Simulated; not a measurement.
**Structure optimisation: gold, simple cubic**

Theory: DFT, r2SCAN, plane waves (500 eV) with PAW, scalar-relativistic. The PAW files were generated under PBE, with cores re-solved for the functional.

k-point mesh 12×12×12, Fermi-Dirac smearing 0.1 eV, no spin polarisation. Cell and atoms relax.

Starting structure:

```
Au
1.0
     2.63589    0.00000    0.00000
     0.00000    2.63589    0.00000
     0.00000    0.00000    2.63589
Au
1
Direct
  0.00000 0.00000 0.00000
```

**Question.** What cell does the relaxation end in?

**Answer.** Pm-3m with a = 2.720 Å; 20.12 Å³ per atom against 18.31 at the start (9.8 %).

**Question.** How much energy does the relaxation gain?

**Answer.** 75.5 meV per atom.

The r2SCAN relaxation behind this needed 21 s on one thread of Intel Xeon Platinum 8259CL (Skylake/Cascade Lake). The host was shared, and the program was a development build.
